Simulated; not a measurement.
K2Te in the antifluorite structure, relaxed with r2SCAN: the symmetry is Fm-3m (No. 225, cubic); a = 8.182 Å in the conventional setting, 45.64 Å³ an atom. Te is surrounded by 8 K at 3.54 Å; K is surrounded by 4 Te at 3.54 Å. One-shot G0W0@r2SCAN on a 4×4×4 mesh (contour deformation, no spin-orbit coupling), from an r2SCAN gap of 2.591 eV over the mesh points (the G0W0 gap is indirect on the mesh); the number N of bands summed and the screening cutoff rise together. Spin-unpolarised throughout; all numbers are computed.

```csv
N,cutoff (eV),1000/N,G0W0 gap (eV)
327,100,3.058,3.790
767,180,1.304,3.863
```

Task: Lay a straight line in 1000/N through these rows.

Result: The slope is -0.0416 eV per unit of 1000/N and the intercept 3.917 eV.

Task: Predict the gap at N = 1473 (260 eV).

Result: 3.917 + (-0.0416) × 0.679 = 3.889 eV; the run gives 3.885 eV, -0.004 eV from the line.

Task: With that run's result added, what limit do the last two rows suggest?

Result: Their slope is (3.885 − 3.863)/(0.679 − 1.304) = -0.0352, which meets 1/N = 0 at 3.91 eV, against 3.917 eV from the first line. The slope flattens, so the first line overshoots; the k mesh isn't extrapolated.

Spin-orbit coupling is left out, which matters wherever the heavy atoms make up the band edges.

Cost: 3 timed runs behind this (inputs of 3 atoms) needed 11 to 51 s of wall time each, on one NVIDIA H100 GPU, with 2 threads of AMD EPYC 7R13 (Zen 3). The hosts were shared with other jobs. The program was a development build.
